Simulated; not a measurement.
# CuO: equation of state with RPBE

The system is CuO.

```
Cu O
1.0
     3.42205    0.00000    0.00000
     0.00000    3.42205    0.00000
     0.00000    0.00000    4.26046
Cu O
2 2
Direct
  0.00000 0.50000 0.00000
  0.50000 0.00000 0.50000
  0.00000 0.00000 0.25000
  0.00000 0.00000 0.75000
```

Measurements of this composition are mostly on another form, of space group No. 15.

```
Program             : unnamed code
Task                : equation of state
Functional          : RPBE
Potentials or basis : built-in PAW
Cutoff              : 420 eV
Density cutoff      : 1680 eV
k mesh              : 8 × 8 × 6
Occupations         : fermi-dirac, width 0.05 eV
Spin                : no spin polarisation
```

```
Equilibrium volume                        : 12.64 Å³/atom
Bulk modulus at fixed shape and positions : 111 GPa
Pressure derivative of the bulk modulus   : 4.7
```

Energy against volume, from the lowest point:
| volume (Å³/atom) | energy (meV/atom) |
| --- | --- |
| 11.725 | 26.53 |
| 11.974 | 13.44 |
| 12.224 | 4.96 |
| 12.473 | 0.63 |
| 12.722 | 0.00 |
| 12.972 | 2.59 |
| 13.221 | 8.20 |

All runs of the series together: 20 s on 2 threads of Arm Neoverse V1, on a shared host.

Caveat: the potentials were made for another functional, which shifts forces and pressure; the cell was scaled at fixed shape and fractional positions, which overstates the stiffness of a crystal with free parameters, most of all of layers and chains; the run has no spin polarisation.
